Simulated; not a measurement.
## Cs₂AgAuCl₆, settings compared

input.yaml:

```yaml
crystal:
  lattice:
    - [0.0, 5.312224, 5.312224]
    - [5.312224, 0.0, 5.312224]
    - [5.312224, 5.312224, 0.0]
  atoms:
    - { symbol: Au, position: [0.0, 0.0, 0.0] }
    - { symbol: Ag, position: [0.5, 0.5, 0.5] }
    - { symbol: Cs, position: [0.75, 0.75, 0.75] }
    - { symbol: Cs, position: [0.25, 0.25, 0.25] }
    - { symbol: Cl, position: [0.7522, 0.7522, 0.2478] }
    - { symbol: Cl, position: [0.2478, 0.2478, 0.7522] }
    - { symbol: Cl, position: [0.2478, 0.7522, 0.7522] }
    - { symbol: Cl, position: [0.7522, 0.2478, 0.2478] }
    - { symbol: Cl, position: [0.7522, 0.2478, 0.7522] }
    - { symbol: Cl, position: [0.2478, 0.7522, 0.2478] }
  symmetry: { tolerance: 0.0003 }
kpoints:
  mp_grid: { grid: [3, 3, 3], shift: [0, 0, 0] }
magnetization:
  spin_polarized: false
scf:
  occupations: { method: fermi_dirac, width: 0.0676 }
hamiltonian:
  pseudopotentials: { kind: paw }
  xc: r2scan
basis:
  ecutwfc: 500
output:
  forces: true
  stress: true
  eigenvalues: true
```

Run with:

```bash
dft run input.yaml --threads 1 --pin off --max-ram 2560MiB --backend cpu --events-out ev --progress --plain --runs-dir out
```

Origin of the cell: a known structure type with other elements, at an estimated volume, so it need not be a known compound.

Output of this run (shortened):

```
Pseudopotentials: kind: paw
Pseudopotential: Au, paw, valence charge 19, recommended cutoff 500 eV (meta_gga), Au.paw
Pseudopotential: Ag, paw, valence charge 19, recommended cutoff 500 eV (meta_gga), Ag.paw
Pseudopotential: Cs, paw, valence charge 9, recommended cutoff 500 eV (meta_gga), Cs.paw
Pseudopotential: Cl, paw, valence charge 7, recommended cutoff 500 eV (meta_gga), Cl.paw
Functional definition: r2SCAN
  exchange = r2scan_x(k0 = k0, k1 = k1, a1 = a1)
  correlation = r2scan_c
Crystal: 10 atoms, lattice volume = 299.819 Å³
Basis set: ecut = 500 eV, 7631 PW (Γ), exchange–correlation on 240×240×240 points (64 copies of the dense FFT grid, shifted against one another)
Bands: 59, of which v1, the nominal top of the filled ones, is band 49 counted from 1 (48 counted from 0)
[… 15 lines left out …]
Initial density: superposition of atomic densities (neutral atoms: chi_scale 0, normalization atom), corrected by the library's trained network
Functional: x = r2scan, c = r2scan; τ floored in thin density (d = 2e-4 eV/Å³)
SCF iter   1: F=—  HF=-38652.852838 eV  Δρ=5.84e-3  dr2=8.41e-2  dr2_τ=2.82e-2  defer=4
SCF iter   2: F=—  HF=-38652.891986 eV  Δρ=1.95e-3  dr2=1.74e-2  dr2_τ=1.36e-3  defer=7
SCF iter   3: F=—  HF=-38652.889017 eV  Δρ=1.43e-3  dr2=8.87e-3  dr2_τ=1.15e-4  defer=3
SCF iter   4: F=—  HF=-38652.888066 eV  Δρ=1.07e-3  dr2=5.69e-3  dr2_τ=8.43e-5  defer=3
SCF iter   5: F=—  HF=-38652.887063 eV  Δρ=5.88e-4  dr2=1.43e-3  dr2_τ=2.52e-5  defer=3
SCF iter   6: F=—  HF=-38652.886785 eV  Δρ=2.10e-4  dr2=2.53e-4  dr2_τ=4.35e-6  defer=3
SCF iter   7: F=—  HF=-38652.886763 eV  Δρ=1.30e-4  dr2=1.02e-4  dr2_τ=1.26e-6  defer=3
SCF iter   8: F=—  HF=-38652.886757 eV  Δρ=2.80e-5  dr2=5.19e-6  dr2_τ=2.67e-7  defer=3
SCF iter   9: F=—  HF=-38652.886660 eV  Δρ=9.27e-6  dr2=1.84e-7  dr2_τ=3.43e-8  defer=3
SCF iter  10: F=-38652.886660 eV  HF=-38652.886660 eV  Δρ=1.28e-6  dr2=3.09e-9  dr2_τ=5.02e-10
SCF 1 converged in 10 iterations: F = -38652.886660 eV  dr2 = 3.09e-9
SCF converged after 10 iterations
Free energy (F): -38652.886660 eV
Harris-Foulkes:  -38652.886660 eV  (|F-HF|=3.29e-9)
Internal energy: -38652.797737 eV  (E = F + TS)
E sigma→0 (E₀):  -38652.842198 eV
Entropy (-TS):   -0.088923 eV (-8.892 meV/atom)
Fermi energy:    3.783754 eV
--- Per-component energies (eV) ---
  E_band       = -1192.490566
  E_kinetic    = 2369.645705
  E_local      = -9792.196074  (includes V_loc(G=0)·N_el)
  E_nonlocal   = 390.307075
  E_hartree    = 4101.442729
  E_xc         = -1339.509322
  E_vxc        = -1643.216080  (∫ρ·V_xc dr)
  E_paw        = -27840.127122  (= ΣΔE_a)
  E_vpaw       = -815.053882  (= ΣTr[D̂ρ^β])
  E_aug_tail   = 0.000960  (compensation charges beyond the density's cutoff)
  E_vtau       = 95.139743  (kinetic-family band-sum trace: ∫τ·v_τ [+ j·A + Jᵃ·Aᵃ] dr)
  E_ewald      = -6540.957371
  E_core_change = -1.404317  (= ΣΔE_core)
  E_smearing   = -0.088923  (= −TS)
  Σ components = -38652.886660   (vs F -38652.886660, Δ=0.00e0)
--- Forces (eV/Å), atoms counted from 1 ---
  atom   1  Au     0.000000     0.000000     0.000000
[… 4 lines left out …]
  atom   6  Cl     0.000000    -0.000000    -0.223100
  atom   7  Cl     0.223100     0.000000    -0.000000
  atom   8  Cl    -0.223100    -0.000000    -0.000000
  atom   9  Cl    -0.000000     0.223100    -0.000000
  atom  10  Cl    -0.000000    -0.223100     0.000000
  max |Σ_I F_I| component: 1.39e-16 eV/Å
--- Stress (GPa, compression-positive) ---
       -2.834084      -0.000000      -0.000000
        0.000000      -2.834084      -0.000000
       -0.000000      -0.000000      -2.834084
  P = ⅓ Tr σ = -2.8341 GPa (-28.341 kbar)
```

The same input was run again with these changes:

1. `scf.mixing.preconditioner` default → none
2. `hamiltonian.xc` r2scan → pbe; `kpoints.mp_grid.grid` [3, 3, 3] → [4, 4, 4]; `accuracy` default → medium
3. `basis.xc_grid` default → 4
4. `kpoints.mp_grid.grid` [3, 3, 3] → [1, 1, 1]; `scf.max_iter` default → 100

```json
{"run": "base", "end": "converged", "SCF iterations": "10", "P (GPa)": "-2.83", "max force component (eV/Å)": "0.223", "moment (μB)": "–", "ΔE(σ→0) (meV/atom)": "0"}
{"run": "1", "end": "converged", "SCF iterations": "9", "P (GPa)": "-2.83", "max force component (eV/Å)": "0.223", "moment (μB)": "–", "ΔE(σ→0) (meV/atom)": "0.00"}
{"run": "2", "end": "converged", "SCF iterations": "7", "P (GPa)": "-1.72", "max force component (eV/Å)": "0.152", "moment (μB)": "–", "ΔE(σ→0) (meV/atom)": "–"}
{"run": "3", "end": "converged", "SCF iterations": "10", "P (GPa)": "-2.83", "max force component (eV/Å)": "0.223", "moment (μB)": "–", "ΔE(σ→0) (meV/atom)": "0.00"}
{"run": "4", "end": "converged", "SCF iterations": "12", "P (GPa)": "1.53", "max force component (eV/Å)": "0.196", "moment (μB)": "–", "ΔE(σ→0) (meV/atom)": "334.19"}
```

Energies are compared only where functional, datasets, charge and starting cell are the same.

Not properties of the system: run 4 (one k-point for a small cell).

Caveats of the base run: no spin, though holes on the anions or broken bonds may carry moments; no spin-orbit coupling, though heavy elements are present; the k mesh is coarse if the cell is a metal.

Time of the base run: 9.3 s on 1 thread of Intel(R) Xeon(R) 6975P-C (Granite Rapids), on a shared host, peak memory 1.6 GiB, from the program's own first density.
